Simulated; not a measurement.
# A two-dimensional sheet of WSeS of the 1H type: a line through an energy map

Aim: follow the energy of a two-dimensional sheet of WSeS of the 1H type (3 atoms in the cell) along one coordinate, thickness: height of S2 above Se3, all heights scaled alike, with the other held at lattice constant a of the sheet (both vectors scaled alike) = 3.350 Å.

Program: an electronic-structure code. Level of theory: DFT PBE+D3(BJ), scalar-relativistic, plane waves, PAW. These are calculated values, not measurements.

19 further runs of the same task are left out: 19 set aside as unsound or not needed.

## 1. The starting structure

Symmetry: P3m1, No. 156, trigonal system. Conventional cell: a = 3.350 Å, b = 3.350 Å, c = 32.000 Å, α = 90.00°, β = 90.00°, γ = 120.00°. Around W (site symmetry 3m) lie 3 S at 2.42 Å and 3 Se at 2.53 Å. S (site symmetry 3m) has 3 W at 2.42 Å as nearest neighbours. Around Se (site symmetry 3m) lie 3 W at 2.53 Å.

Coordinates:

```
W S Se
1.0
     3.35000    0.00000    0.00000
    -1.67500    2.90119    0.00000
     0.00000    0.00000   32.00000
W S Se
1 1 1
Direct
  0.00000 0.00000 0.50169
  0.33333 0.66667 0.54738
  0.33333 0.66667 0.45079
```

This is the geometry of the first run shown, built on a cell relaxed beforehand with the same method.

## 2. Plan of the line

Atoms count from 1 in the order of the input.

The lattice constant and the thickness of a sheet are varied, nothing relaxed.

First coordinate, lattice constant a of the sheet (both vectors scaled alike): 7 values from 3.093 to 3.350 Å. Second coordinate, thickness: height of S2 above Se3, all heights scaled alike: 7 values from 3.091 to 3.431 Å.

Nothing else is relaxed. Points are written as (first, second).

## 3. Grid point (3.350 Å, 3.091 Å)

Along c the cell is not periodic, so the sheet has no images above or below.

input.yaml

```yaml
crystal:
  lattice:
    - [3.35, 0.0, 0.0]
    - [-1.675, 2.9011851027, 0.0]
    - [0.0, 0.0, 32.0]
  atoms:
    - { symbol: W, position: [0.0, 0.0, 0.5016893361] }
    - { symbol: S, position: [0.3333333333, 0.6666666667, 0.5473805488] }
    - { symbol: Se, position: [0.3333333333, 0.6666666667, 0.4507867988] }
  periodic: [true, true, false]
basis:
  ecutwfc: 420
kpoints:
  mp_grid: { grid: [12, 12, 1] }
hamiltonian:
  xc: pbe
  dispersion: d3bj
scf:
  occupations: { method: gaussian, width: 0.02 }
output:
  forces: true
  stress: true
  eigenvalues: true
```

Run with:

```bash
$ dft run input.yaml --threads 1 --pin off --max-ram 3072MiB --backend cpu --events-out ev --progress --plain --runs-dir out
```

Standard output (excerpt; [...] marks lines left out):

```text
Warning: RAYON_NUM_THREADS=1 ignored (pool sized by the plan → 1); use --threads N
[...]
Pseudopotentials: kind: paw
Pseudopotential: W, paw, valence charge 14, recommended cutoff 420 eV (normal), W.paw
Pseudopotential: S, paw, valence charge 6, recommended cutoff 420 eV (normal), S.paw
Pseudopotential: Se, paw, valence charge 16, recommended cutoff 420 eV (normal), Se.paw
Functional definition: PBE
[...]
Crystal: 3 atoms, lattice volume = 311.007 Å³
Basis set: ecut = 420 eV, 6143 PW (Γ), exchange–correlation on 48×48×432 points (8 copies of the dense FFT grid, shifted against one another)
Bands: 22, of which v1, the nominal top of the filled ones, is band 18 counted from 1 (17 counted from 0)
Symmetry: 6 space group operations
Space group: P3m1 (ITA 156), of the structure as read, at distance tolerance 6.8e-5 Å
k-points: 19 of 144 (time reversal used)
[...]
SCF iter   1: F=—  HF=-16758.806853 eV  |F-HF|=—  |Δ(HF+E_count)|=         —  Δρ=2.18e-3  dr2=2.31e-2  ethr=1.77e-3  ⟨swp⟩=15.6  Hψ=3499  notcnv=0
[...]
SCF iter   8: F=-16758.814669 eV  HF=-16758.814669 eV  |F-HF|=2.17e-8  |Δ(HF+E_count)|=   4.94e-7  Δρ=1.51e-6  dr2=1.21e-8  ethr=2.78e-10  ⟨swp⟩=11.5  Hψ=2611  notcnv=0
[...]
SCF converged after 8 iterations
Free energy (F): -16758.814669 eV
[...]
E sigma→0 (E₀):  -16758.814669 eV
Fermi energy:    -4.797156 eV
[...]
--- Forces (eV/Å), atoms counted from 1 ---
  atom   1  W      0.00000000    -0.00000000     0.10756308
  atom   2  S      0.00000000     0.00000000     0.70218126
  atom   3  Se    -0.00000000     0.00000000    -0.80973424
[...]
--- 2D stress c σ (N/m, compression-positive) ---
       -4.220963      -0.000000      -0.000000
       -0.000000      -4.220963       0.000000
        0.000000       0.000000       0.000000
  P = ½ c Tr σ = -4.2210 N/m
--- Band table (eV; the first three rows and the last of 19) ---
  k-point 0: bands = ["-79.5968", "-53.0756", "-53.0756", "-53.0329", "-53.0329", "-53.0151", "-43.8194", "-43.7893", "-43.7893", "-20.2209", "-18.5399", "-11.5229", "-8.6881", "-8.6881", "-7.2834", "-7.2529", "-7.2529", "-5.1941", "-2.8473", "-2.8473", "-2.4721", "-2.4721"]
[...]
```

Run time: 16 s. Hardware: 1 thread of Intel Xeon Platinum 8375C at 2.90GHz (Ice Lake), shared host; peak memory 0.56 GiB.

From the log: gap on the mesh 0.79 eV; ionisation potential 5.53 eV (top face), 4.85 eV (bottom face); electron affinity 4.74 eV (top face), 4.06 eV (bottom face).

## 4. The run at (3.350 Å, 3.148 Å)

input.yaml

```yaml
crystal:
  lattice:
    - [3.35, 0.0, 0.0]
    - [-1.675, 2.9011851027, 0.0]
    - [0.0, 0.0, 32.0]
  atoms:
    - { symbol: W, position: [0.0, 0.0, 0.5017373861] }
    - { symbol: S, position: [0.3333333333, 0.6666666667, 0.5482711738] }
    - { symbol: Se, position: [0.3333333333, 0.6666666667, 0.4498961738] }
  periodic: [true, true, false]
basis:
  ecutwfc: 420
kpoints:
  mp_grid: { grid: [12, 12, 1] }
hamiltonian:
  xc: pbe
  dispersion: d3bj
scf:
  occupations: { method: gaussian, width: 0.02 }
output:
  forces: true
  stress: true
  eigenvalues: true
  write_density: true
  write_potential: true
  elf: true
  volumetric_format: npy
```

Run with:

```bash
$ dft run input.yaml --threads 1 --pin off --max-ram 3072MiB --backend cpu --events-out ev --progress --plain --runs-dir out
```

Standard output (excerpt; [...] marks lines left out):

```text
Warning: RAYON_NUM_THREADS=1 ignored (pool sized by the plan → 1); use --threads N
[...]
[... 5 set-up lines as earlier in the session ...]
[...]
Crystal: 3 atoms, lattice volume = 311.007 Å³
Basis set: ecut = 420 eV, 6143 PW (Γ), exchange–correlation on 48×48×432 points (8 copies of the dense FFT grid, shifted against one another)
Bands: 22, of which v1, the nominal top of the filled ones, is band 18 counted from 1 (17 counted from 0)
[... 2 set-up lines as earlier in the session ...]
k-points: 19 of 144 (time reversal used)
[...]
SCF iter   1: F=—  HF=-16758.835167 eV  |F-HF|=—  |Δ(HF+E_count)|=         —  Δρ=2.20e-3  dr2=3.23e-2  ethr=1.77e-3  ⟨swp⟩=15.3  Hψ=3439  notcnv=0
[...]
SCF iter   8: F=-16758.842099 eV  HF=-16758.842099 eV  |F-HF|=4.87e-8  |Δ(HF+E_count)|=   4.20e-7  Δρ=1.92e-6  dr2=1.76e-8  ethr=2.78e-10  ⟨swp⟩=19.6  Hψ=4759  notcnv=0
[...]
WARN: The input density's exchange-correlation potential varies sharply where the density is thin. Do not read a vacuum level from v_tot or v_xc, or from such a field of the output density. On a cell that repeats whose density bears no net charge and no dipole along the vacuum's axis use [...]
SCF converged after 8 iterations
Free energy (F): -16758.842099 eV
[...]
E sigma→0 (E₀):  -16758.842099 eV
Fermi energy:    -4.768191 eV
[...]
--- Forces (eV/Å), atoms counted from 1 ---
  atom   1  W      0.00000000    -0.00000000     0.06414246
  atom   2  S      0.00000000     0.00000000     0.17663693
  atom   3  Se    -0.00000000     0.00000000    -0.24078741
[...]
--- 2D stress c σ (N/m, compression-positive) ---
       -5.229409       0.000000       0.000000
       -0.000000      -5.229409       0.000000
        0.000000       0.000000       0.000000
  P = ½ c Tr σ = -5.2294 N/m
--- Band table (eV; the first three rows and the last of 19) ---
[... band rows left out ...]
[...]
```

It took 21 s on 1 thread of Intel Xeon Platinum 8375C at 2.90GHz (Ice Lake), shared host; peak memory 0.56 GiB.

Read from this run: gap on the mesh 0.98 eV; ionisation potential 5.60 eV (top face), 4.91 eV (bottom face); electron affinity 4.63 eV (top face), 3.93 eV (bottom face).

Density in a lattice plane of the grid's cell (edges 3.35 and 32.00 Å, at 0.667 of the third edge), which holds S and Se.

Ten even steps from ' ' (0.00 e/Å³) to '@' (38.82 e/Å³):
```
            
            
            
            
            
            
            
            
            
            
  ..@@..    
            
            
            
            
            
            
            
            
            
```
Columns run along the first of these edges and rows up along the second, over one cell in 6 and 20 even steps from the bottom left corner. Atoms in the plane (fractional): S at (0.33, 0.55), Se at (0.33, 0.45).

ELF in the same plane.

Ten even steps from '0' (0.00) to '9' (0.82):
```
000000
000000
000000
000000
000000
000000
000000
179710
880881
222224
871772
289820
000000
000000
000000
000000
000000
000000
000000
000000
```
Columns run along the first of these edges and rows up along the second, over one cell in 6 and 20 even steps from the bottom left corner. Atoms in the plane (fractional): S at (0.33, 0.55), Se at (0.33, 0.45).

Both are smooth fields of the valence electrons: close to the nuclei they are not physical.

The highest ELF values outside the cores: 0.96 beside S, off the lines to its neighbours, 0.9 Å from S; 0.90 beside Se, off the lines to its neighbours, 1.0 Å from Se; 0.87 on the S–W line, 0.8 Å from S.

## 5. Grid point (3.350 Å, 3.204 Å)

input.yaml

```yaml
crystal:
  lattice:
    - [3.35, 0.0, 0.0]
    - [-1.675, 2.9011851027, 0.0]
    - [0.0, 0.0, 32.0]
  atoms:
    - { symbol: W, position: [0.0, 0.0, 0.5017845932] }
    - { symbol: S, position: [0.3333333333, 0.6666666667, 0.5491461738] }
    - { symbol: Se, position: [0.3333333333, 0.6666666667, 0.4490211738] }
  periodic: [true, true, false]
basis:
  ecutwfc: 420
kpoints:
  mp_grid: { grid: [12, 12, 1] }
hamiltonian:
  xc: pbe
  dispersion: d3bj
scf:
  occupations: { method: gaussian, width: 0.02 }
output:
  forces: true
  stress: true
  eigenvalues: true
```

Run with:

```bash
$ dft run input.yaml --threads 1 --pin off --max-ram 3072MiB --backend cpu --events-out ev --progress --plain --runs-dir out
```

Standard output (excerpt; [...] marks lines left out):

```text
Warning: RAYON_NUM_THREADS=1 ignored (pool sized by the plan → 1); use --threads N
[...]
[... 5 set-up lines as earlier in the session ...]
[...]
Crystal: 3 atoms, lattice volume = 311.007 Å³
Basis set: ecut = 420 eV, 6143 PW (Γ), exchange–correlation on 48×48×432 points (8 copies of the dense FFT grid, shifted against one another)
Bands: 22, of which v1, the nominal top of the filled ones, is band 18 counted from 1 (17 counted from 0)
[... 2 set-up lines as earlier in the session ...]
k-points: 19 of 144 (time reversal used)
[...]
SCF iter   1: F=—  HF=-16758.833874 eV  |F-HF|=—  |Δ(HF+E_count)|=         —  Δρ=2.23e-3  dr2=4.30e-2  ethr=1.77e-3  ⟨swp⟩=14.9  Hψ=3419  notcnv=0
[...]
SCF iter   8: F=-16758.839709 eV  HF=-16758.839709 eV  |F-HF|=7.34e-8  |Δ(HF+E_count)|=   5.12e-7  Δρ=2.01e-6  dr2=2.01e-8  ethr=2.78e-10  ⟨swp⟩=11.3  Hψ=2592  notcnv=0
[...]
SCF converged after 8 iterations
Free energy (F): -16758.839709 eV
[...]
E sigma→0 (E₀):  -16758.839709 eV
Fermi energy:    -4.744053 eV
[...]
--- Forces (eV/Å), atoms counted from 1 ---
  atom   1  W      0.00000000    -0.00000000     0.03092319
  atom   2  S     -0.00000000     0.00000000    -0.30585238
  atom   3  Se     0.00000000     0.00000000     0.27493626
[...]
--- 2D stress c σ (N/m, compression-positive) ---
       -6.133801      -0.000000      -0.000000
       -0.000000      -6.133801       0.000000
        0.000000       0.000000       0.000000
  P = ½ c Tr σ = -6.1338 N/m
--- Band table (eV; the first three rows and the last of 19) ---
[... band rows left out ...]
[...]
```

Wall time 13 s (1 thread of Intel Xeon Platinum 8375C at 2.90GHz (Ice Lake), shared host); peak memory 0.56 GiB.

This gives gap on the mesh 1.15 eV; ionisation potential 5.67 eV (top face), 4.96 eV (bottom face); electron affinity 4.53 eV (top face), 3.82 eV (bottom face).

## 6. Point (3.350 Å, 3.261 Å)

input.yaml

```yaml
crystal:
  lattice:
    - [3.35, 0.0, 0.0]
    - [-1.675, 2.9011851027, 0.0]
    - [0.0, 0.0, 32.0]
  atoms:
    - { symbol: W, position: [0.0, 0.0, 0.5018326433] }
    - { symbol: S, position: [0.3333333333, 0.6666666667, 0.5500367988] }
    - { symbol: Se, position: [0.3333333333, 0.6666666667, 0.4481305488] }
  periodic: [true, true, false]
basis:
  ecutwfc: 420
kpoints:
  mp_grid: { grid: [12, 12, 1] }
hamiltonian:
  xc: pbe
  dispersion: d3bj
scf:
  occupations: { method: gaussian, width: 0.02 }
output:
  forces: true
  stress: true
  eigenvalues: true
```

Run with:

```bash
$ dft run input.yaml --threads 1 --pin off --max-ram 3072MiB --backend cpu --events-out ev --progress --plain --runs-dir out
```

Standard output (excerpt; [...] marks lines left out):

```text
Warning: RAYON_NUM_THREADS=1 ignored (pool sized by the plan → 1); use --threads N
[...]
[... 5 set-up lines as earlier in the session ...]
[...]
Crystal: 3 atoms, lattice volume = 311.007 Å³
Basis set: ecut = 420 eV, 6143 PW (Γ), exchange–correlation on 48×48×432 points (8 copies of the dense FFT grid, shifted against one another)
Bands: 22, of which v1, the nominal top of the filled ones, is band 18 counted from 1 (17 counted from 0)
[... 2 set-up lines as earlier in the session ...]
k-points: 19 of 144 (time reversal used)
[...]
SCF iter   1: F=—  HF=-16758.804536 eV  |F-HF|=—  |Δ(HF+E_count)|=         —  Δρ=2.27e-3  dr2=5.51e-2  ethr=1.77e-3  ⟨swp⟩=14.7  Hψ=3333  notcnv=0
[...]
SCF iter   8: F=-16758.809588 eV  HF=-16758.809588 eV  |F-HF|=6.13e-8  |Δ(HF+E_count)|=   3.17e-7  Δρ=1.78e-6  dr2=2.64e-8  ethr=2.78e-10  ⟨swp⟩=8.2  Hψ=2780  notcnv=0
[...]
SCF converged after 8 iterations
Free energy (F): -16758.809588 eV
[...]
E sigma→0 (E₀):  -16758.809588 eV
Fermi energy:    -4.724018 eV
[...]
--- Forces (eV/Å), atoms counted from 1 ---
  atom   1  W      0.00000000    -0.00000000     0.00608857
  atom   2  S     -0.00000000     0.00000000    -0.76437651
  atom   3  Se     0.00000000     0.00000000     0.75832029
[...]
--- 2D stress c σ (N/m, compression-positive) ---
       -6.971643       0.000000       0.000000
       -0.000000      -6.971643       0.000000
        0.000000       0.000000       0.000000
  P = ½ c Tr σ = -6.9716 N/m
--- Band table (eV; the first three rows and the last of 19) ---
[... band rows left out ...]
[...]
```

It took 13 s on 1 thread of Intel Xeon Platinum 8375C at 2.90GHz (Ice Lake), shared host; peak memory 0.56 GiB.

Read from this run: gap on the mesh 1.31 eV; ionisation potential 5.74 eV (top face), 5.02 eV (bottom face); electron affinity 4.43 eV (top face), 3.71 eV (bottom face).

## 7. The run at (3.350 Å, 3.374 Å)

input.yaml

```yaml
crystal:
  lattice:
    - [3.35, 0.0, 0.0]
    - [-1.675, 2.9011851027, 0.0]
    - [0.0, 0.0, 32.0]
  atoms:
    - { symbol: W, position: [0.0, 0.0, 0.5019279004] }
    - { symbol: S, position: [0.3333333333, 0.6666666667, 0.5518024238] }
    - { symbol: Se, position: [0.3333333333, 0.6666666667, 0.4463649238] }
  periodic: [true, true, false]
basis:
  ecutwfc: 420
kpoints:
  mp_grid: { grid: [12, 12, 1] }
hamiltonian:
  xc: pbe
  dispersion: d3bj
scf:
  occupations: { method: gaussian, width: 0.02 }
output:
  forces: true
  stress: true
  eigenvalues: true
```

Run with:

```bash
$ dft run input.yaml --threads 1 --pin off --max-ram 3072MiB --backend cpu --events-out ev --progress --plain --runs-dir out
```

Standard output (excerpt; [...] marks lines left out):

```text
Warning: RAYON_NUM_THREADS=1 ignored (pool sized by the plan → 1); use --threads N
[...]
[... 5 set-up lines as earlier in the session ...]
[...]
Crystal: 3 atoms, lattice volume = 311.007 Å³
Basis set: ecut = 420 eV, 6143 PW (Γ), exchange–correlation on 48×48×432 points (8 copies of the dense FFT grid, shifted against one another)
Bands: 22, of which v1, the nominal top of the filled ones, is band 18 counted from 1 (17 counted from 0)
[... 2 set-up lines as earlier in the session ...]
k-points: 19 of 144 (time reversal used)
[...]
SCF iter   1: F=—  HF=-16758.671755 eV  |F-HF|=—  |Δ(HF+E_count)|=         —  Δρ=2.33e-3  dr2=7.51e-2  ethr=1.77e-3  ⟨swp⟩=14.1  Hψ=3247  notcnv=0
[...]
SCF iter   9: F=-16758.675350 eV  HF=-16758.675350 eV  |F-HF|=2.78e-8  |Δ(HF+E_count)|=   8.47e-8  Δρ=1.56e-6  dr2=1.78e-8  ethr=2.78e-10  ⟨swp⟩=9.8  Hψ=2307  notcnv=0
[...]
SCF converged after 9 iterations
Free energy (F): -16758.675350 eV
[...]
E sigma→0 (E₀):  -16758.675350 eV
Fermi energy:    -4.651477 eV
[...]
--- Forces (eV/Å), atoms counted from 1 ---
  atom   1  W      0.00000000    -0.00000000    -0.01894703
  atom   2  S     -0.00000000    -0.00000000    -1.58264771
  atom   3  Se     0.00000000     0.00000000     1.60159462
[...]
--- 2D stress c σ (N/m, compression-positive) ---
       -8.404013      -0.000000      -0.000000
       -0.000000      -8.404013       0.000000
        0.000000       0.000000       0.000000
  P = ½ c Tr σ = -8.4040 N/m
--- Band table (eV; the first three rows and the last of 19) ---
[... band rows left out ...]
[...]
```

Run time: 14 s. Hardware: 1 thread of Intel Xeon Platinum 8375C at 2.90GHz (Ice Lake), shared host; peak memory 0.55 GiB.

From the log: gap on the mesh 1.52 eV; ionisation potential 5.78 eV (top face), 5.04 eV (bottom face); electron affinity 4.26 eV (top face), 3.52 eV (bottom face).

## 8. What came out

```
thickness: height of S2 above Se3, all heights scaled alike (Å)  step  energy (meV/atom)  slope (meV/atom per Å)  band gap on the k-mesh (eV)
                                                          3.091     3                  9                    −253                         0.79
                                                          3.148     4                  0                     −70                         0.98
                                                          3.204     5                0.8                      97                         1.15
                                                          3.261     6                 11                     254                         1.31
                                                          3.318     –                 29                     399                         1.47
                                                          3.374     7                 56                     531                         1.52
                                                          3.431     –                 89                     654                         1.52
```

Energies count from the lowest point of the line. Rows without a step come from runs not printed here or follow by symmetry. Slopes come from the forces (and the stress, where the cell changes), not from differences of energies.

In words: Along the line the energy is lowest at 3.148 Å. Energies and slopes round the minimum, fitted together, put the minimum at 3.1709 Å, with a curvature of about 3000 meV/atom per Å². The highest point computed, at 3.431 Å, lies 89 meV/atom above the lowest. This is one cut through a surface in two coordinates; the map's lowest point lies off it. Spin-orbit coupling is left out, which matters for the bands of W.

These are semilocal Kohn-Sham gaps, which aren't the measured quantity. Such gaps usually fall short of the measured ones.
